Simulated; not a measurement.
# Which arrangement of a defect in rocksalt LiBr is lowest?

Calculated with an electronic-structure code (density functional theory, PAW, plane waves); no spin–orbit coupling unless a column names it. Supercell Br32Li30Bi2, charge 0, a = 10.823 Å, b = 10.823 Å, c = 10.823 Å, α = 90.00°, β = 90.00°, γ = 90.00°, the single k point (¼, ¼, ¼) without its symmetry partners. All starts hold the same atoms, so total energies compare directly. Each was relaxed with PBEsol in a fixed cell; other functionals are single points on PBEsol atoms.

Starts (places in fractions of the cell):
- start 1: Bi started on a Li site and Bi started on a Li site, 5.41 Å apart on the ideal sites at (0.500, 0.500, 0.500; 0.000, 0.500, 0.500)
- start 2: Bi started on a Li site and Bi started on a Li site, 6.63 Å apart on the ideal sites at (0.500, 0.500, 0.500; 0.250, 0.250, 0.000)
- start 3: Bi started on a Li site and Bi started on a Li site, 9.37 Å apart on the ideal sites at (0.500, 0.500, 0.500; 0.000, 0.000, 0.000)
- start 4: Bi started on a Li site and Bi started on a Li site, 3.83 Å apart on the ideal sites at (0.500, 0.500, 0.500; 0.250, 0.250, 0.500)

Q: Which start is likely to end lowest, and by about how much?

A: PBEsol: start 4, by 1.40 eV over the next; HSE06: start 4, by 1.50 eV over the next.

| start | PBEsol energy above the lowest (eV) | HSE06 energy above the lowest (eV) | moment (μB; PBEsol, HSE06) | nearest atoms at the end (Å) |
| --- | --- | --- | --- | --- |
| start 1 | 1.40 | 1.50 | 0 (no spin) | Br 2.78, Br 2.78, Li 2.83, Br 2.85 |
| start 2 | 1.51 | 1.58 | 0 (no spin) | Br 2.78, Br 2.78, Br 3.03, Br 3.06 |
| start 3 | 1.53 | 1.56 | 0 (no spin) | Br 2.74, Br 2.75, Li 2.83, Br 2.91 |
| start 4 | 0.00 | 0.00 | 0 (no spin) | Bi 2.75, Br 2.96, Br 2.96, Br 3.07 |

The functionals agree on the lowest. By HSE06 the Boltzmann weight of the second against the lowest is about 3e-08 at 1000 K, before site counts and vibrations. In start 1 the two lie half a cell apart, so each meets a partner on both sides. In start 2, start 3 an atom moved over 1.2 Å, so the end is another structure than the start's name says.

Nearest atoms count from the first placed atom, else from the first vacant site. Each end is a point of small forces, not tested as a minimum, and a lower structure may exist that no start reached.

Wall-clock times with 64 atoms in the input: HSE06 single point (4 runs), 20 to 22 s each; PBEsol relaxation (4 runs), 15 to 43 s each. They ran on one NVIDIA GB300 GPU, with 8 threads of Arm Neoverse V2. Launch command: `dft run in.yaml --threads 8 --pin off --max-ram 118750MiB --runs-dir r --events-out ev --progress --plain --backend cuda --devices 0,`. This isn't a like-for-like benchmark. The hosts were shared, so the times are rough. The program was a development build.
